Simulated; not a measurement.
# ZnCdSe2: a single-point run

Wanted: a converged single-point run for ZnCdSe2, and a check of what comes out. The structure is shown as the input types it. The cell is built on a prototype (ordering on wurtzite) and needn't be the phase found in nature.

Computed with an electronic-structure code (density functional or hybrid calculation with the settings of its input, plane waves (as first typed), unless a step's input says otherwise).

1 further run of the same task is left out (it didn't finish).

## Step 1: The starting structure

It takes space group P3m1 (No. 156, trigonal). Conventional cell: a = 4.154 Å, b = 4.154 Å, c = 6.882 Å, α = 90.00°, β = 90.00°, γ = 120.00°. Around Zn (site symmetry 3m) lie 4 Se at 2.45 to 2.51 Å. Around Cd (site symmetry 3m) lie 4 Se at 2.61 to 2.65 Å. Se (site symmetry 3m) has 1 Zn at 2.45 Å and 3 Cd at 2.61 Å as nearest neighbours. Se (site symmetry 3m) has 3 Zn at 2.51 Å and 1 Cd at 2.65 Å as nearest neighbours.

Coordinates:

```
CELL_PARAMETERS angstrom
4.15434 0.00000 0.00000
-2.07717 3.59777 0.00000
0.00000 0.00000 6.88218
ATOMIC_POSITIONS crystal
Zn 0.33333 0.66667 0.99887
Cd 0.66667 0.33333 0.50586
Se 0.33333 0.66667 0.35492
Se 0.66667 0.33333 0.89034
```

## Step 2: The calculation

The input, input.yaml:

```yaml
crystal:
  lattice:
    - [4.154343168, 0.0, 0.0]
    - [-2.077171584, 3.5977667196, 0.0]
    - [0.0, 0.0, 6.8821838119]
  atoms:
    - { symbol: Zn, position: [0.3333333333, 0.6666666667, -0.0011288023] }
    - { symbol: Cd, position: [0.6666666667, 0.3333333333, 0.5058625954] }
    - { symbol: Se, position: [0.3333333333, 0.6666666667, 0.3549225752] }
    - { symbol: Se, position: [0.6666666667, 0.3333333333, 0.8903436317] }
kpoints:
  mp_grid: { grid: [6, 6, 4] }
hamiltonian:
  xc: pbe
scf:
  occupations: { method: fixed }
  n_extra_bands: 5
  max_iter: 62
output:
  forces: true
  stress: true
  eigenvalues: true
basis:
  ecutwfc: 120
```

Launch:

```console
$ dft run input.yaml --threads 4 --pin off --max-ram 3686MiB --backend cpu --events-out ev --progress --plain --runs-dir out
```

What happens when this is run?

The run converged and reported no error, with warnings (band overlap at count, cutoff below recommended, metallic iterate). It gives a pressure of -24 GPa, which is large.

In the input, basis.ecutwfc is 120. The cutoff lies far under what these potentials need. The potentials' recommended cutoff is 420 eV.

The test: delete basis.ecutwfc (the default then holds).

Time and hardware: of two timed runs behind this (inputs of 4 atoms), the shorter took 0.79 s of wall time and the longer 2 s, on 4 threads (processor not recorded). For example: PBE single point, 2 s. The program was a development build.
